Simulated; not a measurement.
**ZrS (rocksalt type): how the settings move a single-point run**

How sensitive is a single-point run of ZrS (rocksalt type) to its settings? A reference run comes first, then two runs with altered input.

Program: an electronic-structure code. Level of theory: reference: DFT, PBE, PAW with the program's default frozen-core files, scalar-relativistic. These are calculated values, not measurements.

## (1) Starting point

Symmetry: Fm-3m, No. 225, cubic system. Conventional cell: a = 5.085 Å, b = 5.085 Å, c = 5.085 Å, α = 90.00°, β = 90.00°, γ = 90.00°. Zr (site symmetry m-3m) is surrounded by 6 S at 2.54 Å. S (site symmetry m-3m) is surrounded by 6 Zr at 2.54 Å.

Coordinates:

```cif
data_structure
_symmetry_space_group_name_H-M 'P 1'
_symmetry_Int_Tables_number 1
_cell_length_a 3.5959
_cell_length_b 3.5959
_cell_length_c 3.5959
_cell_angle_alpha 60.000
_cell_angle_beta 60.000
_cell_angle_gamma 60.000
_cell_volume 32.88
loop_
_atom_site_label
_atom_site_type_symbol
_atom_site_fract_x
_atom_site_fract_y
_atom_site_fract_z
_atom_site_occupancy
Zr1 Zr 0.00000 0.00000 0.00000 1
S1 S 0.50000 0.50000 0.50000 1
```

## (2) Baseline

input.yaml

```yaml
crystal:
  lattice:
    - [0.0, 2.542713475, 2.542713475]
    - [2.542713475, 0.0, 2.542713475]
    - [2.542713475, 2.542713475, 0.0]
  atoms:
    - { symbol: Zr, position: [0.0, 0.0, 0.0] }
    - { symbol: S, position: [0.5, 0.5, 0.5] }
kpoints:
  mp_grid: { grid: [15, 15, 15] }
  band_path:
    path:
      - [0.0, 0.0, 0.0]
      - [0.5, 0.0, 0.5]
      - [0.625, 0.25, 0.625]
      - [0.375, 0.375, 0.75]
      - [0.0, 0.0, 0.0]
      - [0.5, 0.5, 0.5]
      - [0.5, 0.25, 0.75]
      - [0.5, 0.0, 0.5]
    npoints: 8
scf:
  occupations: { method: fermi_dirac, width: 0.08 }
hamiltonian:
  xc: pbe
  pseudopotentials: { kind: paw }
output:
  forces: true
  stress: true
  eigenvalues: true
  populations: true
  dos: { projected: true, de: 0.2, e_range: [-14, 8] }
```

The run is started by

```console
$ dft run input.yaml --threads 1 --pin off --max-ram 2048MiB --backend cpu --events-out ev --progress --plain --runs-dir out
```

Excerpt of the output:

```text
[...]
Basis set: ecut = 420 eV, 645 PW (Γ), exchange–correlation on 50×50×50 points (8 copies of the dense FFT grid, shifted against one another)
[...]
k-points: 120 of 3375
[...]
SCF iter   1: F=—  HF=-5088.590950 eV  |F-HF|=—  |Δ(HF+E_count)|=         —  Δρ=1.89e-3  dr2=1.06e-3  ethr=1.77e-3  ⟨swp⟩=5.5  Hψ=19965  notcnv=0
[...]
preconditioner: auto → none  [metal: Δε(μ)=0.003 eV  Ē_g=12.169 eV  σ=0.080 eV  W_gap=0.01  n_scr=8 (ndim 8)  ℏωp=20.5 eV  f_vac=0.000  D(μ)=1.24/eV (n_scr^D=14)  sad-step TF]
SCF iter   2: F=—  HF=-5088.588536 eV  |F-HF|=—  |Δ(HF+E_count)|=   2.41e-3  Δρ=1.42e-3  dr2=8.22e-4  ethr=5.90e-6  ⟨swp⟩=2.2  Hψ=3711  notcnv=0  defer=21
[...]
SCF iter   6: F=—  HF=-5088.588430 eV  |F-HF|=—  |Δ(HF+E_count)|=   1.26e-6  Δρ=3.57e-5  dr2=4.53e-7  ethr=1.98e-8  ⟨swp⟩=2.8  Hψ=2979  notcnv=0  defer=21
SCF iter   7: F=-5088.588430 eV  HF=-5088.588430 eV  |F-HF|=4.08e-8  |Δ(HF+E_count)|=   1.65e-7  Δρ=1.27e-5  dr2=5.54e-8  ethr=5.56e-10  ⟨swp⟩=7.1  Hψ=8940  notcnv=0
[...]
SCF converged after 7 iterations
Free energy (F): -5088.588430 eV
[...]
E sigma→0 (E₀):  -5088.575685 eV
[...]
Fermi energy:    16.203260 eV
[...]
  P = ⅓ Tr σ = 13.3817 GPa (133.817 kbar)
[...]
```

Wall time 2.9 s (1 thread of Intel Xeon 6975P-C (Granite Rapids), shared host); peak memory 0.41 GiB.

## (3) Changing settings: chi_scale 0.1

input.yaml, as its differences from that of step 2:

```diff
@@ -23,2 +23,3 @@
   occupations: { method: fermi_dirac, width: 0.08 }
+  initial_density: { chi_scale: 0.1 }
 hamiltonian:
@@ -31,2 +32 @@
   populations: true
-  dos: { projected: true, de: 0.2, e_range: [-14, 8] }
```

The run is started by

```console
$ dft run input.yaml --threads 1 --pin off --max-ram 2048MiB --backend cpu --events-out ev --progress --plain --runs-dir out
```

What it wrote, shortened:

```text
[...]
Pseudopotentials: kind: paw
Pseudopotential: Zr, paw, valence charge 12, recommended cutoff 420 eV (normal)
Pseudopotential: S, paw, valence charge 6, recommended cutoff 420 eV (normal)
Functional definition: PBE
[...]
Crystal: 2 atoms, lattice volume = 32.879 Å³
Basis set: ecut = 420 eV, 645 PW (Γ), exchange–correlation on 50×50×50 points (8 copies of the dense FFT grid, shifted against one another)
Bands: 13, of which v1, the nominal top of the filled ones, is band 9 counted from 1 (8 counted from 0)
Symmetry: 48 space group operations
Space group: Fm-3m (ITA 225), of the structure as read, at distance tolerance 3.2e-5 Å
k-points: 120 of 3375
[...]
SCF iter   1: F=—  HF=-5088.652110 eV  |F-HF|=—  |Δ(HF+E_count)|=         —  Δρ=2.70e-2  dr2=2.37e-1  ethr=3.10e-3  ⟨swp⟩=5.0  Hψ=19410  notcnv=0
[...]
SCF iter   7: F=-5088.588430 eV  HF=-5088.588430 eV  |F-HF|=9.46e-11  |Δ(HF+E_count)|=  4.69e-10  Δρ=5.65e-7  dr2=1.14e-10  ethr=6.23e-11  ⟨swp⟩=2.0  Hψ=5588  notcnv=0
[...]
NSCF: frozen V_eff on 57 k-points
SCF converged after 7 iterations
Free energy (F): -5088.588430 eV
[...]
E sigma→0 (E₀):  -5088.575684 eV
Entropy (-TS):   -0.025490 eV (-12.745 meV/atom)
Fermi energy:    16.203136 eV
[...]
--- Forces (eV/Å), atoms counted from 1 ---
  atom   1  Zr    -0.00000000     0.00000000     0.00000000
  atom   2  S      0.00000000    -0.00000000    -0.00000000
[...]
--- Stress (GPa, compression-positive) ---
       13.381689       0.000000      -0.000000
        0.000000      13.381689       0.000000
        0.000000      -0.000000      13.381689
  P = ⅓ Tr σ = 13.3817 GPa (133.817 kbar)
--- Band table (eV; the first three rows and the last of 120) ---
  k-point 0: bands = ["-33.5641", "-11.5371", "-11.5371", "-11.5371", "-0.0807", "12.6631", "12.6631", "12.6631", "14.6573", "14.6573", "14.6573", "15.4270", "15.4270", "18.9271", "23.4435", "29.1907", "29.1907"]
[...]
--- Löwdin populations: 2 sites ---
  site symbol       q [e]
     0     Zr     11.7992
     1      S      6.0456
  spilling = 0.008621 (of n_electrons = 18.000000)
```

Run time: 3 s. Hardware: 1 thread of Intel Xeon 6975P-C (Granite Rapids), shared host; peak memory 0.36 GiB.

Energy and cycle count are those of the reference, so the change (start) left the result and the number of cycles as they were.

## (4) Changed: dr2_threshold 1.0e-05

input.yaml, as its differences from that of step 2:

```diff
@@ -23,2 +23,3 @@
   occupations: { method: fermi_dirac, width: 0.08 }
+  convergence: { dr2_threshold: 1.0e-05 }
 hamiltonian:
@@ -31,2 +32 @@
   populations: true
-  dos: { projected: true, de: 0.2, e_range: [-14, 8] }
```

The run is started by

```console
$ dft run input.yaml --threads 1 --pin off --max-ram 2048MiB --backend cpu --events-out ev --progress --plain --runs-dir out
```

What it wrote, shortened:

```text
Warning: scf.convergence.dr2_threshold = 1e-5 eV is looser than this run's default, which is 1e-7 eV or tighter. The error in the forces grows as the threshold's square root, so leave the key out unless less accurate forces are enough
Warning: output.stress: scf.convergence.dr2_threshold = 1e-5 eV is looser than the 2e-10 eV advised for a printed stress (1e-10 eV for each atom of the cell: 2). What an SCF threshold leaves in a stress goes as its square root, and in the free energy as the threshold itself, and one [...]
[... 4 set-up lines as earlier in the session ...]
[...]
Crystal: 2 atoms, lattice volume = 32.879 Å³
Basis set: ecut = 420 eV, 645 PW (Γ), exchange–correlation on 50×50×50 points (8 copies of the dense FFT grid, shifted against one another)
Bands: 13, of which v1, the nominal top of the filled ones, is band 9 counted from 1 (8 counted from 0)
[... 1 set-up line as earlier in the session ...]
[...]
SCF iter   6: F=-5088.588429 eV  HF=-5088.588430 eV  |F-HF|=3.44e-7  |Δ(HF+E_count)|=   1.28e-6  Δρ=3.56e-5  dr2=4.52e-7  ethr=1.99e-8  ⟨swp⟩=4.6  Hψ=7679  notcnv=0
[...]
NSCF: frozen V_eff on 57 k-points
SCF converged after 6 iterations
Free energy (F): -5088.588429 eV
[...]
E sigma→0 (E₀):  -5088.575685 eV
Entropy (-TS):   -0.025489 eV (-12.745 meV/atom)
Fermi energy:    16.203480 eV
[...]
--- Forces (eV/Å), atoms counted from 1 ---
  atom   1  Zr    -0.00000000     0.00000000    -0.00000000
  atom   2  S      0.00000000     0.00000000    -0.00000000
[...]
--- Stress (GPa, compression-positive) ---
       13.381610       0.000000       0.000000
        0.000000      13.381610      -0.000000
       -0.000000       0.000000      13.381610
  P = ⅓ Tr σ = 13.3816 GPa (133.816 kbar)
--- Band table (eV; the first three rows and the last of 120) ---
  k-point 0: bands = ["-33.5630", "-11.5361", "-11.5361", "-11.5361", "-0.0805", "12.6633", "12.6633", "12.6633", "14.6576", "14.6576", "14.6576", "15.4275", "15.4275", "18.9273", "23.4434", "29.1911", "29.1911"]
[...]
--- Löwdin populations: 2 sites ---
  site symbol       q [e]
     0     Zr     11.7991
     1      S      6.0457
  spilling = 0.008623 (of n_electrons = 18.000000)
```

It took 3 s on 1 thread of Intel Xeon 6975P-C (Granite Rapids), shared host; peak memory 0.4 GiB.

The changed convergence setting doesn't alter the result here (within 0.5 meV/atom).

## (5) All runs together

```
                     run     ending  energy change  pressure (GPa)  gap (eV)  force (eV/Å)  cycles   time
               reference  converged              0            13.4      0.00          0.00       7  2.9 s
        1: chi_scale 0.1  converged   0.0 meV/atom            13.4      0.00          0.00       7    3 s
2: dr2_threshold 1.0e-05  converged   0.0 meV/atom            13.4      0.00          0.00       6    3 s
```

Times don't compare one to one where runs were asked for different outputs or read a saved state (see the inputs); cycles may leave out searches for a lower state.

Residual by cycle in the longest SCF loop of each run; runs are numbered as in the table. The quantity is the density residual dr2, in eV.

```
cycle  reference    run 1    run 2
    1    0.00106    0.237  0.00106
    2     8.2e-4    0.105   8.2e-4
    3     6.4e-5  0.00165   6.4e-5
    4     2.4e-5   1.1e-4   2.4e-5
    5     3.6e-6   3.9e-6   3.6e-6
    6     4.5e-7   1.1e-8   4.5e-7
    7     5.5e-8  1.1e-10        -
```

Of the converged runs whose energies compare with the reference's, none moves it noticeably. The structure is not at rest: the sound run finds 13 GPa, so these are no properties of the relaxed crystal. 
